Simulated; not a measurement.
# Relaxing Be₃Bi

Theory: DFT PBE, scalar-relativistic, plane waves, PAW. Cutoff 420 eV, Γ-centred k mesh, Gaussian smearing, no spin polarisation in the final step.

Be₃Bi was placed on the BiF3 (D0_3) structure type (Fm-3m, No. 225), with Be in place of F, at a guessed volume.

```xyz
4
Lattice="0.0000 3.1267 3.1267 3.1267 0.0000 3.1267 3.1267 3.1267 0.0000" Properties=species:S:1:pos:R:3 pbc="T T T"
Be    3.1267    3.1267    3.1267
Be    1.5633    1.5633    1.5633
Be    4.6900    4.6900    4.6900
Bi    0.0000    0.0000    0.0000
```

Cell and atoms relax at zero pressure; the relaxation can't lower the symmetry of the start.

Energies over the elements count from the elements' standard structures at the same level, with no empirical corrections.

Q: Which crystal results?

A: It keeps Fm-3m (No. 225). The result has the BiF3 (D0_3) structure. Conventional cell: a = 6.264 Å. Around Be on Wyckoff site b (1 atom of the primitive cell) lie 8 Be at 2.71 Å and 6 Bi at 3.13 Å; Be on Wyckoff site c (2 atoms of the primitive cell) has 4 Be at 2.71 Å, 4 Bi at 2.71 Å and 6 Be at 3.13 Å; Bi has 8 Be at 2.71 Å and 6 Be at 3.13 Å.

```
Be Bi
1.0
     0.00000    3.13214    3.13214
     3.13214    0.00000    3.13214
     3.13214    3.13214    0.00000
Be Bi
3 1
Direct
  0.50000 0.50000 0.50000
  0.25000 0.25000 0.25000
  0.75000 0.75000 0.75000
  0.00000 0.00000 0.00000
```

Q: What are its volume, energy, density and gap?

A: The volume per atom is 15.36 Å³ and the density is 6.38 g/cm³. The energy over the elements is 1.00 eV/atom. The gap on the 14×14×14 mesh is 0 eV (a metal).

The final run used a 14×14×14 mesh on its 4-atom cell and 0.10 eV smearing. The k mesh leaves about 4 meV/atom of noise in metals. Spin–orbit coupling is left out. A structure relaxed within its symmetry needn't be a true minimum.

Cost: 2 runs of about 0.75 core-minutes in all, on Intel Xeon Platinum 8259CL (Skylake/Cascade Lake) (shared hosts).